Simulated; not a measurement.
Level of theory: DFT PBE, scalar-relativistic, plane waves, PAW. All cells share a 420 eV cutoff and Γ-centred k meshes spaced at most about 0.3 Å⁻¹ (2π included). Spin is collinear.

Each guess is relaxed in cell and atoms at zero pressure, on a coarse mesh first where it starts far from rest and then on a converged one. The steps can't lower the symmetry of the start, but it can rise. Energies are static (0 K, no zero-point motion).

Two unrelaxed guesses for Al3CrN4:

A. (collinear spin from parallel moments)

```xyz
8
Lattice="4.6365 0.0000 0.0000 0.0000 4.6365 0.0000 0.0000 0.0000 4.6365" Properties=species:S:1:pos:R:3 pbc="T T T"
Al    0.0000    0.0000    2.3182
Al    2.3182    0.0000    0.0000
Al    0.0000    2.3182    0.0000
Cr    2.3182    2.3182    2.3182
N     2.3182    2.3182    0.0000
N     0.0000    2.3182    2.3182
N     2.3182    0.0000    2.3182
N     0.0000    0.0000    0.0000
```

B. (collinear spin from parallel moments)

```xyz
8
Lattice="-2.3182 2.3182 4.6365 2.3182 -2.3182 4.6365 2.3182 2.3182 -4.6365" Properties=species:S:1:pos:R:3 pbc="T T T"
Al    2.3182    0.0000    2.3182
Al    0.0000    2.3182    2.3182
Al    0.0000    0.0000    4.6365
Cr    0.0000    0.0000    0.0000
N     2.3182    0.0000    0.0000
N     0.0000    0.0000    6.9547
N     0.0000    2.3182    0.0000
N     0.0000    0.0000    2.3182
```

Question: Do they relax into the same structure? If not, which is lower?

Answer: No. B ends lower, by 7 meV/atom. A: Pm-3m at 12.5 Å³/atom → Pm-3m at 8.6 Å³/atom; B: I4/mmm at 12.5 Å³/atom → I4/mmm at 8.6 Å³/atom. Counting N atoms around Al and Cr (those within 1.25 times the shortest such distance or 1.15 times the sum of covalent radii, 1.27 where that leaves under three), the end of A and the end of B both have Al 6, Cr 6. End of A. Conventional cell: a = 4.105 Å. Al has 6 N at 2.05 Å; around Cr lie 6 N at 2.05 Å; N on a site of symmetry 4/mmm is surrounded by 2 Cr at 2.05 Å and 4 Al at 2.05 Å; 1 more site not described. End of B. Conventional cell: a = 4.110 Å, c = 8.182 Å. Al on a site of symmetry -4m2 has 6 N at 2.05–2.06 Å; Cr has 6 N at 2.06–2.08 Å; N on a site of symmetry mmm is surrounded by 4 Al at 2.05–2.06 Å and 2 Cr at 2.06 Å; 2 more sites not described.

Ends held by symmetry can be saddle points. Another magnetic order may lie lower.
